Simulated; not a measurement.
MoSe2, 3R-MoS2 type, relaxed with r2SCAN+rVV10, was run in a plane-wave code under altered settings. All numbers are computed, without spin polarisation but where a row says otherwise.

```
CELL_PARAMETERS angstrom
1.65416 0.95503 6.53312
-1.65416 0.95503 6.53312
0.00000 -1.91005 6.53312
ATOMIC_POSITIONS crystal
Mo 0.99998 0.99998 0.99998
Se 0.41783 0.41783 0.41783
Se 0.24886 0.24886 0.24886
```

The base run's other keys:
```yaml
kpoints:
  mp_grid: { grid: [4, 4, 4] }
hamiltonian:
  xc: hse06
scf:
  occupations: { method: fixed }
  n_extra_bands: 4
```

It takes 22 iterations with 1239 plane waves at 420 eV and 13 k points, and leaves a mean stress of -2.14 GPa. The gap over this mesh is 1.656 eV. It ran on 4 threads of Arm Neoverse N1, on a shared host.

Outcomes, with energy and stress as changes against the base:
```csv
setting,outcome,ΔF (meV/atom),Δ mean stress (GPa),gap on the mesh (eV),iterations,wall time
scf.exx.ecutfock_ratio: 1,converged,+4.5,0.0,1.656,22,29 s
"PBE hybrid, exx coeff 0.3, omega 0.1 1/Å",converged,–,-1.2,2.107,24,34 s
"PBE hybrid, exx coeff 0.05, omega 0.5 1/Å",converged,–,+3.8,1.207,16,27 s
"PBE hybrid, exx coeff 1.0, omega 0.2078 1/Å",converged,–,-11.7,3.457,42,48 s
scf.occupations: fermi_dirac 0.2,converged,-0.4,0.0,1.651,30,39 s
basis.ecutrho_ratio: 12,converged,0.0,0.0,1.656,22,41 s
```
A dash marks a value that wasn't obtained or can't be compared. Stress is positive in compression. The base took 33 s.

- scf.exx.ecutfock_ratio: 1. The free energy moves by +4.5 meV an atom, the mean stress by 0.0 GPa and the gap on the mesh by 0.000 eV (to 1.656). 
- PBE hybrid, exx coeff 0.3, omega 0.1 1/Å. That is 30 % exact exchange, screened with ω = 0.1 1/Å, against HSE06's 25 % screened at 0.208 1/Å. The mean stress moves by -1.2 GPa and the gap on the mesh by +0.451 eV (to 2.107). Totals of different functionals aren't comparable. The program warns that on this mesh the truncation of the exchange isn't bounded, so part of the change can be an error of the mesh.
- PBE hybrid, exx coeff 0.05, omega 0.5 1/Å. That is 5 % exact exchange, screened with ω = 0.5 1/Å, against HSE06's 25 % screened at 0.208 1/Å. The mean stress moves by +3.8 GPa and the gap on the mesh by -0.449 eV (to 1.207). Totals of different functionals aren't comparable.
- PBE hybrid, exx coeff 1.0, omega 0.2078 1/Å. That is 100 % exact exchange, screened with ω = 0.2078 1/Å, against HSE06's 25 % screened at 0.208 1/Å. The mean stress moves by -11.7 GPa and the gap on the mesh by +1.802 eV (to 3.457). Totals of different functionals aren't comparable.

Within 1 meV an atom, 0.1 GPa and 0.005 eV of the base stay: scf.occupations: fermi_dirac 0.2; basis.ecutrho_ratio: 12.

Spin-orbit coupling is left out.

The program warns that its thresholds are loose for a hybrid's stress.
